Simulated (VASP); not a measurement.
# MoS₂: layer in an electric field

MoS₂, sheet, 6 atoms in the cell. PBEsol; PAW potentials S, Mo_sv (PBE set).

Vacuum (Å): 10; k-point spacing in the plane (1/Å): 0.25; In-plane mesh in multiples of three: yes; Starting cell: layer relaxed first with the same functional; Layers: 2; Field step (eV/Å): 0.1.

## Input

INCAR.step1:
```
ALGO = Normal ; AMIN = 0.01
DIPOL = 0.5 0.5 0.5 ; EDIFF = 1E-7
EFIELD = -0.4 ; ENCUT = 340
GGA = PS ; IDIPOL = 3
ISMEAR = 0 ; KPAR = 4
LASPH = True ; LCHARG = False
LDIPOL = True ; LREAL = False
LWAVE = False ; NELM = 150
PREC = Accurate ; SIGMA = 0.02
```

INCAR.step2, as INCAR.step1 but for:
```
- EFIELD = -0.4
+ EFIELD = -0.2
```

INCAR.step3 changes the same tag again: EFIELD = -0.1.

INCAR.step4, as INCAR.step3 but for:
```
- EFIELD = -0.1
```

INCAR.step5 to INCAR.step7 change the same tag again: EFIELD = 0.1, 0.2, 0.4.

KPOINTS:
```
Automatic mesh
0
Gamma
  12 12 1
  0 0 0
```

POSCAR:
```
MoS2
1.0
    3.1417598946      0.0000000000      0.0000000000
    1.5708799474      2.7208438814      0.0000000000
    0.0000000000      0.0000000000     19.1975706530
S Mo
4 2
Direct
    0.0000000000      0.0000000000      0.2604496210
    0.0000000000      0.0000000000      0.4227837366
    0.3333333333      0.6666666667      0.5772162634
    0.3333333333      0.6666666667      0.7395503790
    0.6666666667      0.6666666667      0.3416140438
    1.0000000000      1.3333333334      0.6583806862
```

Commands (each step's output is kept before the next begins):
```
cat potpaw_PBE.64/S/POTCAR potpaw_PBE.64/Mo_sv/POTCAR > POTCAR
cp INCAR.step1 INCAR
mpirun -np 4 vasp_std > vasp.out
rm WAVECAR CHG
cp INCAR.step2 INCAR
mpirun -np 4 vasp_std > vasp.out
rm WAVECAR CHG
cp INCAR.step3 INCAR
mpirun -np 4 vasp_std > vasp.out
rm WAVECAR CHG
cp INCAR.step4 INCAR
mpirun -np 4 vasp_std > vasp.out
rm WAVECAR CHG
cp INCAR.step5 INCAR
mpirun -np 4 vasp_std > vasp.out
rm WAVECAR CHG
cp INCAR.step6 INCAR
mpirun -np 4 vasp_std > vasp.out
rm WAVECAR CHG
cp INCAR.step7 INCAR
mpirun -np 4 vasp_std > vasp.out
```

## Result

- Polarisability along the normal (Å³ per cell): 7.03
- 4 pi alpha over area (Å): 10.34

Field series:

| EFIELD (eV/Å) | dipole along z (e Å, as printed) | gap on the mesh (eV) |
|---|---|---|
| -0.400 | -0.1956 | 1.051 |
| -0.200 | -0.0978 | 1.154 |
| -0.100 | -0.0488 | 1.178 |
| 0.000 | -0.0014 | 1.185 |
| 0.100 | 0.0489 | 1.178 |
| 0.200 | 0.0978 | 1.154 |
| 0.400 | 0.1956 | 1.051 |

Limits: In strong fields electrons can gather in the vacuum; the last points may hold such a state; the ions are held, so this is the electronic part of the response; the two layers are stacked at a typed spacing and shift, which needn't be a natural stacking, and only the single layer was relaxed.

VASP 6.6.1 took 762 s on 4 cores (Intel Xeon Platinum 8559C (Emerald Rapids)), a shared host.
